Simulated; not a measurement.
## Energy ranking of LaSi₃S₃ structures

The calculation used an electronic-structure code, DFT PBE, scalar-relativistic, plane waves, PAW. All cells share a 420 eV cutoff and Γ-centred k meshes spaced at most about 0.3 Å⁻¹ (about 0.25 or finer for metals, 2π included). No spin polarisation.

Energies over the elements count from the elements' standard structures at the same level, with no fitted energy shifts.

All energies are static (0 K, no zero-point motion). Larger cells and other orderings weren't all tried, so the list isn't exhaustive. The k mesh leaves some 4 meV/atom of noise in the energy of each metallic cell. In P1, R3m, I4mm, R-3m an odd number of electrons in the primitive cell allows no gap without spin; a larger cell or a magnetic state could open one. A magnetic state wasn't ruled out in cells without spin, among them P1, R3m, I4mm, R-3m. The reference form of S is held partly by dispersion forces, which this level lacks.

Invented guesses were relaxed alike, and ends that match in structure were merged. ΔE counts from the first row. Coordination counts S atoms around La and Si (those within 1.25 times the shortest such distance or 1.15 times the sum of covalent radii; a plus sign parts nearer from farther groups; the shortest distance is added where it is long for a bond; a slash parts the counts of unlike sites).

```
#                                        reached from  type and space group  atoms  Å³/atom               coordination  ΔE (meV/atom)  gap on mesh (eV)
1  a relaxed cell, shaken at random and relaxed again            P1 (No. 1)      7     21.4           La 6, Si 1/1+1/2              0              0.00
2                                 Tl3AsSe3 type (R3m)         R3m (No. 160)      7     20.0               La 6, Si 1+2            140              0.00
3                                         random cell        I4mm (No. 107)      7     20.7  La 4, Si 1+2/4 from 2.8 Å            140              0.00
4                                         random cell        R-3m (No. 166)      7     19.8                 La 6, Si 4            243              0.00
```

The lowest: Space group P1 (No. 1), triclinic, a = 5.428 Å, b = 5.637 Å, c = 5.822 Å, α = 112.8°, β = 92.3°, γ = 110.9°. La has 6 S at 2.91–3.19 Å and 3 Si at 3.09–3.22 Å; Si on its first site has 1 S at 2.19 Å, 1 Si at 2.40 Å, 1 S at 2.42 Å, 1 Si at 2.95 Å and 1 La at 3.22 Å; around Si on its second site lie 2 S at 2.27–2.30 Å, 1 Si at 2.37 Å, 1 Si at 2.95 Å, 1 S at 2.96 Å and 1 La at 3.09 Å; Si on its third site is surrounded by 1 S at 2.24 Å, 2 Si at 2.37–2.40 Å, 2 S at 2.90–2.91 Å and 1 La at 3.22 Å; S on its first site has 2 Si at 2.30–2.42 Å, 2 La at 2.91–2.92 Å and 1 Si at 2.91 Å; 2 more sites not described. Its energy over the elements is −0.60 eV/atom. A negative formation energy is needed for stability but isn't enough: competing phases decide. An observed structure of this formula, if there is one, may be missing.

```yaml
crystal:
  lattice:
    - [5.42849, 0.00000, 0.00000]
    - [-2.01037, 5.26602, 0.00000]
    - [-0.23265, -2.50291, 5.25092]
  atoms:
    - { symbol: La, position: [0.41079, 0.42236, 0.33122] }
    - { symbol: Si, position: [0.81246, 0.07806, 0.61007] }
    - { symbol: Si, position: [0.57856, 0.77332, 0.91530] }
    - { symbol: Si, position: [0.80731, 0.49320, 0.94261] }
    - { symbol: S, position: [0.82649, 0.20026, 0.25418] }
    - { symbol: S, position: [0.23949, 0.77742, 0.12982] }
    - { symbol: S, position: [0.23591, 0.16638, 0.72779] }
```

The second: Space group R3m (No. 160), trigonal, a = 8.231 Å, c = 7.161 Å. Around La lie 3 S at 2.84 Å, 3 S at 3.05 Å and 3 Si at 3.07 Å; Si is surrounded by 1 S at 2.21 Å, 2 S at 2.73 Å, 2 Si at 2.84 Å and 1 La at 3.07 Å; S has 1 Si at 2.21 Å, 2 Si at 2.73 Å, 1 La at 2.84 Å and 1 La at 3.05 Å. Counting S atoms around La and Si, the first has La 6, Si 1/1+1/2 and the second has La 6, Si 1+2. The first holds Si–Si units of three or more atoms (shortest 2.37 Å); in the second the shortest Si–Si distance is 2.84 Å, near bonding range too. Cells relaxed within their symmetry can be saddle points.

Space group R3m:H (No. 160). a = 8.231 Å, b = 8.231 Å, c = 7.161 Å, α = 90.00°, β = 90.00°, γ = 120.00°
| atom | site | symmetry | x | y | z |
| --- | --- | --- | --- | --- | --- |
| La | 3a | 3m | 0.0000 | 0.0000 | 0.5973 |
| Si | 9b | .m | 0.8850 | 0.1150 | 0.2350 |
| S | 9b | .m | 0.6010 | 0.8005 | 0.5956 |

Some structure types and database cells were kept out of the candidates from the start, so a known form may be missing.
